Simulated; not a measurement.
Ribbons are cut from the relaxed GaP monolayer (P3m1, bond 2.26 Å, gap on the mesh 1.81 eV); N counts dimer lines (armchair) or zigzag chains, and the edge energy is per length, the mean of both edges over the sheet. Caps count from half an H2 molecule.

These are results of an electronic-structure code, DFT PBEsol, scalar-relativistic, plane waves, PAW, not measurements.

Cutoff 420 eV, Gaussian smearing of 0.05 eV, energies at zero smearing, symmetry of each start kept, collinear spin where a moment is listed.

```csv
start,atoms,k mesh,edge energy (eV/Å),period (Å),gap on the mesh (eV),size of the moment (μB per cell)
"zigzag, N = 3 with H caps",8,1×1×14,0.041,3.781,2.45,-
"zigzag, N = 3 with H caps, edge spins started parallel",8,1×1×14,0.041,3.781,2.44,0.00
```

A dash: not computed, or not clear enough to read.

Edges run without spin may have a lower magnetic state.

Cost: 2 runs of about 120 core-minutes in all, on Intel Xeon Processor @ 2.50GHz (Skylake/Cascade Lake) (shared hosts).